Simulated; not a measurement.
## HfWO6 (P-6m2) at 3 levels of theory

One geometry, relaxed with PBE; plane waves with PAW potentials, scalar-relativistic. Collinear spin in the rows PBE, LDA; the others have none, so their zero moments are imposed. +U rows take U_eff W 6.20 eV on the d shells. Gaps are the least over mesh and band path; pressure is positive in compression.

```
CELL_PARAMETERS angstrom
5.49700 0.00000 0.00000
-2.74850 4.76054 0.00000
0.00000 0.00000 4.76609
ATOMIC_POSITIONS crystal
Hf 0.66667 0.33333 0.00000
W 0.33333 0.66667 0.50000
O 0.49231 0.98461 0.74286
O 0.49231 0.50769 0.74286
O 0.01539 0.50769 0.74286
O 0.49231 0.98461 0.25714
O 0.49231 0.50769 0.25714
O 0.01539 0.50769 0.25714
```

```tsv
level	cutoff (eV)	k mesh	gap (eV)	pressure (GPa)	largest moment (μB)
PBE	420	12×12×8	0	0.0	0.06
PBE+U	420	12×12×8	0	0.4	0.00
LDA	420	12×12×8	0	-8.4	0.03
```

Spin-orbit coupling matters for the bands of heavy elements and is left out.

It was reached by relaxing an invented guess, and it needn't be the stable form of this composition.

Cost: 4 of the runs behind this (inputs of 8 atoms) took 5 to 9.2 min of wall time each, on one thread of Intel Xeon at 2.7 GHz. Among them: PBE+U single point, 5 min; PBE cell relaxation, 7.1 min; LDA single point, 9.2 min. This isn't a like-for-like benchmark. The hosts were shared with other jobs. The program was a development build.
